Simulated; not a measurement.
Computed with DFT PBE, scalar-relativistic, plane waves, PAW. All cells share a 420 eV cutoff and Γ-centred k meshes spaced at most about 0.3 Å⁻¹ (about 0.25 or finer for metals, 2π included). Spin is collinear in cells that carry moments; the others ran without spin or lost their moments.

Each guess is relaxed in cell and atoms at zero pressure, on a coarse mesh first where it starts far from rest and then on a converged one. The steps can't lower the symmetry of the start, but it can rise. Energies are static (0 K, no zero-point motion).

Two unrelaxed guesses for Mg₃NiS₄:

A. (collinear spin from parallel moments)

```cif
data_structure
_symmetry_space_group_name_H-M 'P4/mmm'
_symmetry_Int_Tables_number 123
_cell_length_a 3.8022
_cell_length_b 3.8022
_cell_length_c 10.7543
_cell_angle_alpha 90.000
_cell_angle_beta 90.000
_cell_angle_gamma 90.000
_cell_volume 155.47
loop_
_atom_site_label
_atom_site_type_symbol
_atom_site_symmetry_multiplicity
_atom_site_Wyckoff_symbol
_atom_site_fract_x
_atom_site_fract_y
_atom_site_fract_z
_atom_site_occupancy
Mg1 Mg 2 g 0.00000 0.00000 0.75000 1
Mg2 Mg 1 d 0.50000 0.50000 0.50000 1
Ni1 Ni 1 c 0.50000 0.50000 0.00000 1
S1 S 1 a 0.00000 0.00000 0.00000 1
S2 S 2 h 0.50000 0.50000 0.25000 1
S3 S 1 b 0.00000 0.00000 0.50000 1
```

B. (collinear spin from parallel moments)

```cif
data_structure
_symmetry_space_group_name_H-M 'I-42m'
_symmetry_Int_Tables_number 121
_cell_length_a 5.3772
_cell_length_b 5.3772
_cell_length_c 10.7543
_cell_angle_alpha 90.000
_cell_angle_beta 90.000
_cell_angle_gamma 90.000
_cell_volume 310.95
loop_
_atom_site_label
_atom_site_type_symbol
_atom_site_symmetry_multiplicity
_atom_site_Wyckoff_symbol
_atom_site_fract_x
_atom_site_fract_y
_atom_site_fract_z
_atom_site_occupancy
Mg1 Mg 4 d 0.00000 0.50000 0.25000 1
Mg2 Mg 2 a 0.00000 0.00000 0.00000 1
Ni1 Ni 2 b 0.50000 0.50000 0.00000 1
S1 S 8 i 0.25000 0.75000 0.12500 1
```

Question: Where do they end, and which end is lower?

Answer: A ends lower, by 41 meV/atom. A: P4/mmm at 19.4 Å³/atom → P4/mmm at 16.7 Å³/atom; B: I-42m at 19.4 Å³/atom → I-42m at 21.8 Å³/atom. Counting S atoms around Mg and Ni (those within 1.25 times the shortest such distance or 1.15 times the sum of covalent radii), the end of A has Mg 6, Ni 6 and the end of B has Mg 4, Ni 4. End of A. Conventional cell: a = 3.637 Å, c = 10.115 Å. Mg on a site of symmetry 4mm has 6 S at 2.45–2.61 Å; around Ni lie 2 S at 2.36 Å and 4 S at 2.57 Å; S on a site of symmetry 4/mmm is surrounded by 2 Mg at 2.45 Å and 4 Ni at 2.57 Å; 3 more sites not described. End of B. Conventional cell: a = 5.592 Å, c = 11.137 Å. Mg on a site of symmetry -4 is surrounded by 4 S at 2.46 Å; Ni is surrounded by 4 S at 2.29 Å; S has 1 Ni at 2.29 Å and 3 Mg at 2.46–2.47 Å; 1 more site not described.

Ends held by symmetry can be saddle points. No Hubbard U is applied to the 3d shell of Ni. The magnetic state reached may not be the lowest. Some types were kept out of the candidates beforehand, so the set may lack a known form.
